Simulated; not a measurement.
**A trial form of NaAl5O2**

Level of theory: DFT PBE, scalar-relativistic, plane waves, PAW. Cutoff 420 eV, Gaussian smearing, Γ-centred meshes. Cell and atoms relax first on a coarse mesh, the cell is then made exact in the group found at 0.06 to 0.08 Å, and last on a converged mesh; the steps can't lower the symmetry of their start. No spin polarisation.

This trial cell of NaAl5O2 was written down by chemical analogy (R-3m, No. 166). Its size is a guess.

```
Na Al O
1.0
     1.45000    0.83716   14.40000
    -1.45000    0.83716   14.40000
     0.00000   -1.67432   14.40000
Na Al O
1 5 2
Direct
  0.00000 0.00000 0.00000
  0.27430 0.27430 0.27430
  0.72570 0.72570 0.72570
  0.88730 0.88730 0.88730
  0.11270 0.11270 0.11270
  0.50000 0.50000 0.50000
  0.62850 0.62850 0.62850
  0.37150 0.37150 0.37150
```

Energies over the elements count from the elements' standard structures at the same level (O₂ as a molecule), with no fitted energy shifts.

**Question.** Describe the relaxed structure.

**Answer.** The symmetry stays R-3m (No. 166). The volume per atom grows by 1.1 %, from 13.1 to 13.3 Å³. The shortest distance goes from 1.90 Å (Al–O) to 1.97 Å (Al–O). Conventional cell: a = 2.907 Å, c = 43.452 Å. Na is surrounded by 6 O at 2.37 Å and 6 Na at 2.91 Å; Al on a site of symmetry 3m is surrounded by 3 O at 1.97 Å and 9 Al at 2.78–2.91 Å; Al on a second site of symmetry 3m is surrounded by 12 Al at 2.78–2.91 Å; Al on a site of symmetry -3m has 12 Al at 2.86–2.91 Å; around O lie 3 Al at 1.97 Å and 3 Na at 2.37 Å.

```cif
data_structure
_symmetry_space_group_name_H-M 'R-3m:H'
_symmetry_Int_Tables_number 166
_cell_length_a 2.9071
_cell_length_b 2.9071
_cell_length_c 43.4520
_cell_angle_alpha 90.000
_cell_angle_beta 90.000
_cell_angle_gamma 120.000
_cell_volume 318.02
loop_
_atom_site_label
_atom_site_type_symbol
_atom_site_symmetry_multiplicity
_atom_site_Wyckoff_symbol
_atom_site_fract_x
_atom_site_fract_y
_atom_site_fract_z
_atom_site_occupancy
Na1 Na 3 a 0.00000 0.00000 0.00000 1
Al1 Al 6 c 0.33333 0.66667 0.93760 1
Al2 Al 6 c 0.00000 0.00000 0.88654 1
Al3 Al 3 b 0.66667 0.33333 0.83333 1
O1 O 6 c 0.66667 0.33333 0.96143 1
```

**Question.** Give its energy and gap.

**Answer.** The energy over the elements is −1.11 eV/atom and the gap on the 12×12×12 mesh of the 8-atom cell is 0 eV (a metal).

The last run used Gaussian smearing of 0.10 eV. A structure relaxed within its symmetry needn't be a true minimum. Another cell of the same search, in R-3m, lies 65 meV/atom lower, so this cell isn't the stable form at this level.

Wall-clock times, where recorded: PBE single point (2 runs, 8 atoms), 10 s each; PBE cell relaxation (3 runs, 8 to 16 atoms), 14 to 98 s each. They ran on one thread of Intel Xeon 6975P-C (Granite Rapids). Launch command: `dft run input.yaml --threads 1 --pin off --max-ram 2560MiB --backend cpu --events-out ev --progress --plain --runs-dir out`. The times give a sense of scale, and aren't a controlled comparison. The hosts were shared with other jobs. The program was a development build.
